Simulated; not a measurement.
The calculation used DFT PBE, scalar-relativistic, plane waves, PAW. Settings: cutoff 420 eV, Γ-centred meshes spaced at most about 0.3 Å⁻¹, and about 0.25 Å⁻¹ or finer for metals (2π included), Gaussian smearing. Spin is collinear in cells that carry moments; the others ran without spin or lost their moments.

Temperature and zero-point effects are left out.

Two relaxed structures of TiGePd3:

A. (parallel moments up to 1.0 μB)

```
Ti Ge Pd
1.0
     4.96073    0.00000    0.00000
     0.00000    4.96073    0.00000
     0.00000    0.00000    4.71072
Ti Ge Pd
1 1 3
Direct
  0.00000 0.00000 0.50000
  0.50000 0.50000 0.50000
  0.00000 0.50000 0.50000
  0.50000 0.00000 0.50000
  0.50000 0.50000 0.00000
```

B. (no moments)

```
Ti Ge Pd
1.0
     4.67791    0.00000    0.00000
     0.00000    4.67791    0.00000
     0.00000    0.00000    4.67791
Ti Ge Pd
1 1 3
Direct
  0.50000 0.50000 0.50000
  0.00000 0.00000 0.00000
  0.00000 0.50000 0.50000
  0.50000 0.00000 0.50000
  0.50000 0.50000 0.00000
```

Problem. Which would you expect to be lower, and how large is the difference?

Solution. A is lower, by 60 meV/atom. A has space group P4/mmm (No. 123), 23.2 Å³/atom and no gap on its mesh; B has the antiperovskite type, space group Pm-3m (No. 221), 20.5 Å³/atom and no gap. Counting Pd or Ti atoms around Ge (for each partner element, those within 1.25 times its shortest distance or 1.15 times the sum of covalent radii, where it is the nearest in units of that sum or under 1.3; a plus sign parts groups by distance over the sum of covalent radii; the shortest distance is added where it exceeds 1.18 times the sum of covalent radii), A has Ge 6+4 and B has Ge 12 from 3.3 Å. Their magnetic states differ too, which can make part of the margin. The lower one is the more open, so pressure narrows the difference. Even the lower one lies +0.43 eV/atom against the reference forms of the elements (uncorrected), so neither is stable at this level. Both come from invented guesses. The lowest form computed isn't among them: it has the antiperovskite type, space group Pm-3m (No. 221), 19.5 Å³/atom and lies 231 meV/atom below the best shown.

The magnetic state reached may not be the lowest. Cells relaxed within their symmetry can be saddle points. Some structure types and database cells were kept out of the candidates from the start, so a known form may be missing.
